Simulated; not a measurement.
H₄BrN: ⁸¹Br NMR of the central transition

Cell: a structure deposited in the COD, ions relaxed with PBE at fixed cell.

```
H Br N
1.0
     5.82600    0.00000    0.00000
     0.00000    5.82600    0.00000
     0.00000    0.00000    4.13600
H Br N
8 2 2
Direct
  0.00000 0.14719 0.14395
  0.35281 0.50000 0.14395
  0.00000 0.85281 0.14395
  0.64719 0.50000 0.14395
  0.50000 0.35281 0.85605
  0.85281 0.00000 0.85605
  0.50000 0.64719 0.85605
  0.14719 0.00000 0.85605
  0.00000 0.50000 0.42508
  0.50000 0.00000 0.57492
  0.00000 0.00000 0.00000
  0.50000 0.50000 0.00000
```

Atom numbers follow the list; atoms alike are taken as one site, whose name carries the number of the first.

All values are calculated (DFT, r2SCAN, plane waves and PAW, scalar-relativistic, 500 eV cutoff, Γ-centred 5×5×7 k-points, Fermi–Dirac smearing 0.02 eV), not measured.

⁸¹Br has I = 3/2 and Q = 257.9 mb (Pyykkö 2018); at 16.4 T its Larmor frequency is ν₀ = 189.2 MHz. Only the quadrupole interaction is simulated: positions count from each site's isotropic chemical shift, and shift anisotropy, dipolar and J coupling are left out.

(1) Simulate the second-order pattern (static powder, Gaussian broadening 9 kHz) of site Br (4 H at 2.36 Å; also 8 N at 3.40–3.76 Å).

## Answers

(1) The calculation gives C_Q = -21.3 MHz and η = 0.00, so ν_Q = 10.7 MHz and the centre of gravity lies at -317 ppm (-60.0 kHz).

(offset (kHz), height): (-219.3, 0), (-208.0, 15), (-196.6, 100), (-185.3, 63), (-174.0, 46), (-162.7, 38), (-151.3, 34), (-140.0, 31), (-128.7, 29), (-117.4, 28), (-106.0, 26), (-94.7, 25), (-83.4, 25), (-72.1, 24), (-60.7, 23), (-49.4, 24), (-38.1, 23), (-26.8, 23), (-15.4, 23), (-4.1, 22), (7.2, 18), (18.6, 19), (29.9, 20), (41.2, 21), (52.5, 22), (63.9, 24), (75.2, 27), (86.5, 32), (97.8, 44), (109.2, 71), (120.5, 10), (131.8, 0)

An axis of threefold or higher order runs through Br, so V_zz lies along it and η is zero.

The largest force is 0.4 eV/Å, so the atoms aren't at the calculated equilibrium and relaxing them would move these values.

Hardware: 1 thread of Arm Neoverse V1 (aarch64; 8 cores open to the job, memory cap 2.5 GiB, no GPU), a shared host with a load of 0.4 a core. Wall time 22 s, CPU time 22 s, peak memory 0.7 GiB.
